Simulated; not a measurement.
**Energy ranking of Ti3Si2Br structures**

Computed with DFT PBE, scalar-relativistic, plane waves, PAW. All cells share a 420 eV cutoff and Γ-centred k meshes spaced at most about 0.3 Å⁻¹ (about 0.25 or finer for metals, 2π included). No spin polarisation.

Formation energies are uncorrected and refer to the elements' standard structures at the same level. The references include crystalline Br.

Temperature and zero-point effects are left out. Only the structures computed here compete, so a lower one can exist. No dispersion correction is applied, so the spacing and binding between layers, chains or molecules are poorly described (P2_1/m), and this can change margins and order among such cells. A magnetic state wasn't ruled out in cells without spin, among them P-3m1, P6/mmm, P4/mmm. The reference form of Br is held partly by dispersion forces, which this level lacks.

Invented guesses were relaxed alike, and ends that match in structure were merged. ΔE counts from the first row. Coordination counts Si or Ti atoms around Br (for each partner element, those within 1.25 times its shortest distance or 1.15 times the sum of covalent radii, where it is the nearest in units of that sum or under 1.3).

```tsv
#	reached from	type and space group	atoms	Å³/atom	coordination	ΔE (meV/atom)	gap on mesh (eV)
1	a relaxed cell, shaken at random and relaxed again	P2_1/m (No. 11)	12	20.4	Br 3	0	0.00
2	Sr2H3I type (P-3m1)	P-3m1 (No. 164)	6	18.5	Br 6	130	0.00
3	random cell	P6/mmm (No. 191)	6	19.0	Br 6	205	0.00
4	Pr3MgAl2 type (P4/mmm)	P4/mmm (No. 123)	6	15.9	Br 8	271	0.00
```

The lowest: Space group P2_1/m (No. 11), monoclinic, a = 6.738 Å, b = 3.606 Å, c = 10.129 Å, β = 96.1°. Around Ti on its first site lie 6 Si at 2.57–2.69 Å; Ti on its second site has 4 Si at 2.49–2.71 Å and 1 Br at 2.60 Å; around Ti on its third site lie 3 Si at 2.49–2.58 Å and 2 Br at 2.73 Å; Si on its first site is surrounded by 2 Si at 2.37 Å and 7 Ti at 2.49–2.71 Å; Br is surrounded by 3 Ti at 2.60–2.73 Å; 1 more site not described. Its energy over the elements is −0.57 eV/atom. Whether it is stable depends on the other phases of the system, which aren't compared here. An observed structure of this formula, if there is one, may be missing.

```cif
data_structure
_symmetry_space_group_name_H-M 'P2_1/m'
_symmetry_Int_Tables_number 11
_cell_length_a 6.7385
_cell_length_b 3.6064
_cell_length_c 10.1289
_cell_angle_alpha 90.000
_cell_angle_beta 96.054
_cell_angle_gamma 90.000
_cell_volume 244.78
loop_
_atom_site_label
_atom_site_type_symbol
_atom_site_symmetry_multiplicity
_atom_site_Wyckoff_symbol
_atom_site_fract_x
_atom_site_fract_y
_atom_site_fract_z
_atom_site_occupancy
Ti1 Ti 2 e 0.68015 0.75000 0.51305 1
Ti2 Ti 2 e 0.01108 0.75000 0.28990 1
Ti3 Ti 2 e 0.64203 0.25000 0.25727 1
Si1 Si 2 e 0.08144 0.75000 0.55868 1
Si2 Si 2 e 0.60543 0.25000 0.68160 1
Br1 Br 2 e 0.75775 0.75000 0.07833 1
```

The second: Space group P-3m1 (No. 164), trigonal, a = 3.740 Å, c = 9.165 Å. Ti on a site of symmetry -3m is surrounded by 6 Si at 2.54 Å; around Ti on a site of symmetry 3m lie 3 Si at 2.45 Å and 3 Br at 3.00 Å; around Si lie 6 Ti at 2.45–2.54 Å; around Br lie 6 Ti at 3.00 Å. Counting Si or Ti atoms around Br, the first has Br 3 and the second has Br 6. The first holds Si–Si chains (shortest 2.37 Å); in the second the shortest Si–Si distance is 3.44 Å. Cells relaxed within their symmetry can be saddle points. Some candidate types were left out of the draw beforehand, so a known form may be missing.
